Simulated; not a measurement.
A crystal relaxed with r2SCAN+rVV10 in a PAW code has space group R3m:H (No. 160) and a = 3.579 Å, c = 18.243 Å.

```tsv
atom	site	x	y	z
Sn	3a	0.6667	0.3333	0.3333
Xx	3a	0.3333	0.6667	0.2455
Xx	3a	0.6667	0.3333	0.0878
```

With r2SCAN the valence top lies at Γ–S₀ (0.53 of the way from Γ) and the conduction bottom at k = (0.206, 0.206, -0.326), 0.77 eV higher; the smallest vertical gap, at Γ, is 1.24 eV. HSE06 gives an indirect gap of 1.28 eV, from Γ–S₀ (0.53 of the way from Γ) to k = (0.206, 0.206, -0.326); the least direct gap is 1.63 eV at Γ. Meshes: r2SCAN 8×8×8, HSE06 6×6×6.

**Question.** Which element is Xx?
A. Te
B. Se
C. O
D. S

**Answer.** D. Xx is S: SnS₂ built on the 3R-MoS2 prototype. Sn is surrounded by 6 S at 2.61 Å; S is surrounded by 3 Sn at 2.61 Å.

(Calculated; spin-unpolarised; the phase may be known or hypothetical.)

The runs are scalar-relativistic, without spin-orbit coupling.

Where an edge lies off the special points, it is a point of the mesh or the k point where a search put PBE's edge or least direct gap, reused for the other functionals, whose own edges may lie a little apart.

Coordinates of k points refer to the reciprocal vectors of the primitive cell of the runs.

Timing: 7 timed runs behind this (inputs of 3 atoms) needed 4.2 s to 3.1 min of wall time each (median 24 s), on 2 threads of Arm Neoverse V2. Of these: PBE band structure, 5.1 s; r2SCAN single point, 9.7 s; r2SCAN+rVV10 relaxation, 78 s; HSE06 single point, 3.1 min. Each time covers all that its run computed. The hosts were shared, and the program was a development build.
